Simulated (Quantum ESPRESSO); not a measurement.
Runs of Quantum ESPRESSO 7.5 on Ge2Mo. It takes space group P4/mmm (No. 123, tetragonal). Conventional cell: a = 2.920 Å, b = 2.920 Å, c = 6.767 Å, α = 90.00°, β = 90.00°, γ = 90.00°. Ge (site symmetry 4mm) has 1 Mo at 2.09 Å as nearest neighbours. Mo (site symmetry 4/mmm) has 2 Ge at 2.09 Å as nearest neighbours. The cell was built by a generator and needn't be a form met in nature.

| task | level | potentials or basis | cutoff (eV) | smearing | gap on the mesh (eV) | pressure (GPa) | largest force (eV/Å) |
| --- | --- | --- | --- | --- | --- | --- | --- |
| single point | PBE | SSSP 1.3 efficiency PBE | 816 | fermi-dirac 0.05 eV | none | 25.2 | 6.96 |
| band structure | PBEsol | PseudoDojo 0.5 SR PBE stringent | 1687 | cold 0.05 eV | none | (a) | (b) |
| single point | revPBE+D3(BJ) | JTH 2.0 PBE | 490 | cold 0.1 eV | none | - | 7.10 |
| real-space fields | PBEsol+D3 | GBRV 1.5 PBEsol | 612 | fermi-dirac 0.05 eV | none | 19.6 | 6.83 |

Alike in all rows: no spin polarisation; cell as given; k mesh 9 × 9 × 4.

Estimate the missing entries.

(a) 21.2; (b) 6.77.

Caveats: so large a pressure means that the cell lies far from this level's equilibrium, or that cutoff or potentials fall short (some runs); forces of over 1 eV/Å show positions far from the minimum, so gaps and moduli don't describe the material at rest (some runs); the potentials were made for another functional, which shifts forces and pressure (some runs); pairwise dispersion overbinds metals, which lowers pressure and volume (some runs); the cutoff is low for these files, which shifts pressure and relaxed volume (some runs); the cutoff lies well under what these potentials need, so the values aren't converged (some runs).

A k mesh can miss the band edges, and the runs leave out spin-orbit coupling on Ge, Mo.

A gap of «none» marks a metal or a gap under the smearing width.

The runs don't all hold the same shells in valence.

Timing: 4 timed runs behind this (inputs of 3 atoms) took 31 s to 3.2 min of wall time each, on one thread of AMD EPYC 9R14 (Zen 4). Of these: PBE single point, 45 s; PBEsol band structure, 3.2 min. Each time covers all that its run computed. The hosts were shared with other jobs.
